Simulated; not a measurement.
Equation of state of nickel, dhcp

These are results of DFT, PBE, plane waves (420 eV) with PAW, scalar-relativistic, not measurements.

The cell is scaled uniformly from the relaxed one, with fractional coordinates and shape fixed. Energies are extrapolated to zero smearing, pressures are those at the given smearing. Magnetic state: ferromagnetic.

```
V (Å³/atom)  E − E₀ (meV/atom)  P (GPa)  sphere moment (μB)
      9.601              123.2    34.37                0.63
     10.037               50.0    20.14                0.66
     10.474               11.4     8.90                0.67
     10.910                0.0     0.01                0.69
     11.347               10.2    -7.02                0.70
     11.783               37.5   -12.57                0.72
     12.219               78.2   -16.93                0.73
```

Problem. Fit a third-order Birch-Murnaghan equation.

Solution. V₀ = 10.91 Å³/atom, B₀ = 197 GPa, B₀′ = 4.8.

Time and hardware: 7 timed runs behind this (PBE equation of state; inputs of 4 atoms) took 47 to 64 s of wall time each (median 54 s), on one thread (processor not recorded). The program was a development build.
